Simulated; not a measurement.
SrCl₂: competing structures

Method: DFT PBE, scalar-relativistic, plane waves, PAW. Settings: cutoff 420 eV, Γ-centred meshes spaced at most about 0.3 Å⁻¹ (2π included), Gaussian smearing. No spin polarisation.

Formation energies are uncorrected and refer to the elements' standard structures at the same level (Cl₂ as a molecule).

These are static total energies at zero pressure. Only the structures computed here compete, so a lower one can exist. No dispersion correction is applied, so the spacing and binding between layers, chains or molecules are poorly described (P6_3mc, P-3m1, P4/mmm at 80.1 Å³/atom), and this can change margins and order among such cells. Kohn–Sham gaps at this level usually fall short of measured ones.

Invented guesses and database cells were relaxed alike, and ends that match in structure were merged. ΔE counts from the first row. Coordination counts Cl atoms around Sr (those within 1.25 times the shortest such distance or 1.15 times the sum of covalent radii). The ends were matched against large subsets of the Crystallography Open Database and the Materials Project, so a missing match doesn't prove that a structure is unreported.

```tsv
#	reached from	type and space group	atoms	Å³/atom	coordination	ΔE (meV/atom)	gap on mesh (eV)	in databases
1	a cell as deposited in COD	fluorite, Fm-3m (No. 225)	3	29.1	Sr 8	0	5.24	COD
2	YbBr2 type (Pnnm)	CaCl2, Pnnm (No. 58)	6	34.3	Sr 6	21	5.26	no match
3	Ce2Mg type (C2/c), changed on relaxing	anatase, I4_1/amd (No. 141)	6	38.2	Sr 6	33	5.45	no match
4	CrI2 type (Cmc2_1), changed on relaxing	P6_3mc (No. 186)	6	35.2	Sr 6	44	5.24	no match
5	BaSn2 type (P-3m1)	cadmium iodide, P-3m1 (No. 164)	3	37.4	Sr 6	47	5.34	no match
6	random cell with space group Ama2	P4/mmm (No. 123)	3	29.3	Sr 8	163	2.99	no match
7	random cell	P4/mmm (No. 123)	3	80.1	Sr 4	366	3.93	no match
```

The lowest: Space group Fm-3m (No. 225), cubic, a = 7.039 Å. Around Sr lie 8 Cl at 3.05 Å; Cl is surrounded by 4 Sr at 3.05 Å and 6 Cl at 3.52 Å. Its energy over the elements is −2.541 eV/atom. It is a structure that the Crystallography Open Database (COD) lists.

```cif
data_structure
_symmetry_space_group_name_H-M 'Fm-3m'
_symmetry_Int_Tables_number 225
_cell_length_a 7.0393
_cell_length_b 7.0393
_cell_length_c 7.0393
_cell_angle_alpha 90.000
_cell_angle_beta 90.000
_cell_angle_gamma 90.000
_cell_volume 348.81
loop_
_atom_site_label
_atom_site_type_symbol
_atom_site_symmetry_multiplicity
_atom_site_Wyckoff_symbol
_atom_site_fract_x
_atom_site_fract_y
_atom_site_fract_z
_atom_site_occupancy
Sr1 Sr 4 b 0.50000 0.00000 0.00000 1
Cl1 Cl 8 c 0.25000 0.75000 0.75000 1
```

The second: Space group Pnnm (No. 58), orthorhombic, a = 6.760 Å, b = 6.765 Å, c = 4.499 Å. Sr has 6 Cl at 2.92 Å; Cl is surrounded by 3 Sr at 2.92 Å. Counting Cl atoms around Sr, the first has Sr 8 and the second has Sr 6. Cells relaxed within their symmetry can be saddle points.

```
Sr Cl
1.0
     6.75985    0.00000    0.00000
     0.00000    6.76467    0.00000
     0.00000    0.00000    4.49888
Sr Cl
2 4
Direct
  0.50000 0.50000 0.50000
  0.00000 0.00000 0.00000
  0.80106 0.19044 0.50000
  0.19894 0.80956 0.50000
  0.30106 0.30956 0.00000
  0.69894 0.69044 0.00000
```

Some candidate types were left out of the draw beforehand, so a known form may be missing.
